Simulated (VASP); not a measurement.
# PbSe, band structure: which settings are enough?

PbSe, Fm-3m (no. 225), 2 atoms in the cell. LDA; PAW potentials Pb_d, Se (LDA set). VASP 6.6.1.

Wanted: band energies at the path's corners within 0.1 eV; smallest gap over path and mesh within 0.05 eV.

What the run is for: bands; Route: KPOINTS_OPT.

Band energies at the path's corners: the two highest filled and two next bands alone, counted from the valence top.

POSCAR:
```
PbSe
1.0
    0.0000000000      3.0606500000      3.0606500000
    3.0606500000      0.0000000000      3.0606500000
    3.0606500000      3.0606500000      0.0000000000
Pb Se
1 1
Direct
    0.0000000000      0.0000000000      0.0000000000
    0.5000000000      0.5000000000      0.5000000000
```

The series start from Plane-wave cutoff (eV): 280; k-point mesh: 5 × 5 × 5; Electronic threshold (eV): 1e-6; Precision mode (PREC): Accurate; Bands in all (NBANDS): 22. Each series keeps the choices made before it, and each single choice may use up half of a tolerance.

## Plane-wave cutoff (eV)

| Plane-wave cutoff (eV) | Band energies at the path's corners, largest deviation (eV) | Smallest gap over path and mesh (eV) |
|---|---|---|
| 190 | 0.02 | 0.175 |
| 240 | 0.00 | 0.165 |
| 280 | 0.00 | 0.165 |
| 310 | 0.00 | 0.166 |
| 380 | 0.00 | 0.165 |
| 480 (reference) | 0.00 | 0.165 |

## k-point mesh

| k-point mesh | Band energies at the path's corners, largest deviation (eV) | Smallest gap over path and mesh (eV) | Time (s) |
|---|---|---|---|
| 3 × 3 × 3 | 0.02 | 0.189 | 11 |
| 4 × 4 × 4 | 0.00 | 0.172 | 12 |
| 5 × 5 × 5 | 0.01 | 0.175 | 12 |
| 6 × 6 × 6 | 0.00 | 0.173 | 13 |
| 8 × 8 × 8 (reference) | 0.00 | 0.171 | 15 |

## Electronic threshold (eV)

| Electronic threshold (eV) | Band energies at the path's corners, largest deviation (eV) | Smallest gap over path and mesh (eV) | Time (s) |
|---|---|---|---|
| 0.001 | 0.00 | 0.186 | 4.4 |
| 0.0001 | 0.00 | 0.188 | 4.6 |
| 1e-5 | 0.00 | 0.189 | 5.2 |
| 1e-6 | 0.00 | 0.189 | 5.5 |
| 1e-7 (reference) | 0.00 | 0.189 | 5.9 |

## Precision mode (PREC)

| Precision mode (PREC) | Band energies at the path's corners, largest deviation (eV) | Smallest gap over path and mesh (eV) | Time (s) |
|---|---|---|---|
| SingleN | 0.00 | 0.186 | 2.3 |
| Normal | 0.00 | 0.186 | 2.3 |
| Accurate (reference) | 0.00 | 0.186 | 4.4 |

## Bands in all (NBANDS)

| Bands in all (NBANDS) | Band energies at the path's corners, largest deviation (eV) | Smallest gap over path and mesh (eV) | Time (s) |
|---|---|---|---|
| 12 | 0.02 | 0.187 | 1.5 |
| 13 | 0.00 | 0.187 | 1.7 |
| 14 | 0.00 | 0.187 | 1.6 |
| 16 | 0.00 | 0.186 | 1.8 |
| 22 | 0.00 | 0.186 | 2.3 |
| 32 (reference) | 0.00 | 0.187 | 3.0 |

## Question

The rows run from the loosest to the tightest. For each series: choose the loosest value from which every tighter one stays within half of the tolerance.

## Answer

- Plane-wave cutoff (eV): 190
- k-point mesh: 3 × 3 × 3
- Electronic threshold (eV): 0.001
- Precision mode (PREC): SingleN
- Bands in all (NBANDS): 12

## All choices together

| Input | Band energies at the path's corners, largest deviation (eV) | Smallest gap over path and mesh (eV) |
|---|---|---|
| the program's defaults (naive) | 0.01 | 0.168 |
| chosen settings | 0.04 | 0.187 |
| reference settings throughout | 0.00 | 0.162 |

The tolerance is met.

## The input

INCAR:
```
GGA = CA ; ISMEAR = 0
SIGMA = 0.03 ; LWAVE = False
LCHARG = False ; NBANDS = 12
PREC = SingleN ; LASPH = True
LREAL = False ; ALGO = Normal
EDIFF = 0.001 ; NELM = 120
GGA_COMPAT = False ; ENCUT = 190
EFERMI = MIDGAP
```

KPOINTS:
```
Automatic mesh
0
Gamma
  3 3 3
  0 0 0
```

KPOINTS_OPT:
```
path GXWKGLUWLK,UX
5
line-mode
reciprocal
 0.0000000000  0.0000000000  0.0000000000  G
 0.5000000000  0.0000000000  0.5000000000  X

 0.5000000000  0.0000000000  0.5000000000  X
 0.5000000000  0.2500000000  0.7500000000  W

 0.5000000000  0.2500000000  0.7500000000  W
 0.3750000000  0.3750000000  0.7500000000  K

 0.3750000000  0.3750000000  0.7500000000  K
 0.0000000000  0.0000000000  0.0000000000  G

 0.0000000000  0.0000000000  0.0000000000  G
 0.5000000000  0.5000000000  0.5000000000  L

 0.5000000000  0.5000000000  0.5000000000  L
 0.6250000000  0.2500000000  0.6250000000  U

 0.6250000000  0.2500000000  0.6250000000  U
 0.5000000000  0.2500000000  0.7500000000  W

 0.5000000000  0.2500000000  0.7500000000  W
 0.5000000000  0.5000000000  0.5000000000  L

 0.5000000000  0.5000000000  0.5000000000  L
 0.3750000000  0.3750000000  0.7500000000  K

 0.6250000000  0.2500000000  0.6250000000  U
 0.5000000000  0.0000000000  0.5000000000  X
```

Commands:
```
cat potpaw_LDA.64/Pb_d/POTCAR potpaw_LDA.64/Se/POTCAR > POTCAR
mpirun -np 1 vasp_std > vasp.out
```

The naive input happens to agree within the tolerance here, in 5.5 s.

Limits: LDA gaps are mostly well below measured ones; spin-orbit coupling is off, though it shifts bands of the heavy elements by a tenth of an eV or more; 5 points a segment give these numbers, but are too few to draw the bands.

The chosen input took VASP 6.6.1 1.5 s on 1 core (Intel Xeon Platinum 8488C (Sapphire Rapids)), a shared host.

## An input that fails: one k point for a small cell

It runs to its end, but against the unchanged starting input it is off by 0.53 eV in the band energies at the path's corners, 0.070 eV in the smallest gap over path and mesh.

k mesh: 5 × 5 × 5 becomes 1 × 1 × 1.

Changes against the starting input:
```
- NELM = 120
+ NELM = 80
```
